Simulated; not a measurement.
Input and command of a plane-wave DFT calculation:

```yaml
crystal:
  lattice:
    - [4.5714802579, 0.0, 0.0]
    - [0.0, 4.5714802579, 0.0]
    - [0.0, 0.0, 7.6237680165]
  atoms:
    - { symbol: Cs, position: [0.0, 0.0, 0.0] }
    - { symbol: Cs, position: [0.5, 0.5, 0.0] }
    - { symbol: Li, position: [0.5, 0.0, 0.659] }
    - { symbol: Li, position: [0.0, 0.5, 0.341] }
    - { symbol: Ir, position: [0.5, 0.0, 0.219] }
    - { symbol: Ir, position: [0.0, 0.5, 0.781] }
basis:
  ecutwfc: 420
kpoints:
  mp_grid: { grid: [4, 4, 4] }
hamiltonian:
  xc: pbe
scf:
  occupations: { method: gaussian, width: 0.1 }
  lower_state_search: "off"
output:
  forces: true
  stress: true
  eigenvalues: true
```

```bash
dft run input.yaml --threads 1 --pin off --max-ram 2560MiB --backend cpu --events-out ev --progress --plain --runs-dir out
```

Processor: Arm Neoverse V1, 1 thread, on a host shared with other jobs.

Task: Estimate time, memory and problem size.

Result: About 7.3 s on 1 thread of Arm Neoverse V1, on a shared host, peak memory 0.42 GiB. It solves 35 bands at 18 k points (the mesh reduced by symmetry) with about 3113 plane waves, in 10 SCF iterations.
